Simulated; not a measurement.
What DFT gives for YSb2

```
CELL_PARAMETERS angstrom
3.11493 5.14451 0.00542
-2.99596 5.07582 0.08045
-0.07155 0.04729 5.59901
ATOMIC_POSITIONS crystal
Y 0.97631 0.01980 0.98526
Sb 0.31791 0.33482 0.49814
Sb 0.68139 0.66639 0.49718
```

Method: PBE, no spin polarisation; PAW, plane waves to 420 eV, 4×4×3 (shifted by 0.5, 0.5, 0 steps) mesh, methfessel-paxton occupations (width 0.0885 eV), atoms fixed.

Problem. Describe some of the short contacts.

Solution. Sb–Sb at 3.37 Å: least valence density 0.16 e/Å³ and ELF 0.41 there. Y–Sb at 4.26 Å: least valence density 0.05 e/Å³ and ELF 0.29 there. These are pseudo-fields; inside the PAW spheres they differ from the all-electron ones.

Problem. Where is the largest force?

Solution. The largest is on Sb3: 0.46 eV/Å, components (0.28, 0.36, 0.08). It makes 26° with the line to a nearest neighbour, Sb2 at 3.37 Å, pointing towards it.

Problem. Is it stable against the elements?

Solution. 1.07 eV an atom against the elements' usual phases (free molecules for gases, crystals otherwise, with no correction for O₂ or N₂), so at this geometry it isn't bound against them. Relaxing would lower it.

Problem. How is the charge shared?

Solution. Bader charges in e: Y +1.23, Sb -0.61. In the mean Y gives up most and Sb takes most.

Problem. Metal or insulator?

Solution. It is a metal, with about 5.1 states/eV a cell as the mean within 0.25 eV of the Fermi level, mostly Y d (45 %) and Sb p (39 %).

Origin: a cell with some sites substituted, so it need not be a known compound. Caveats: many states at the Fermi level without spin polarisation, so a magnetic state may lie lower; the k mesh is coarse if the cell is a metal.

The run behind this (3 atoms in its input) took 22 s (wall time) on 2 threads (processor not recorded). The program was a development build.
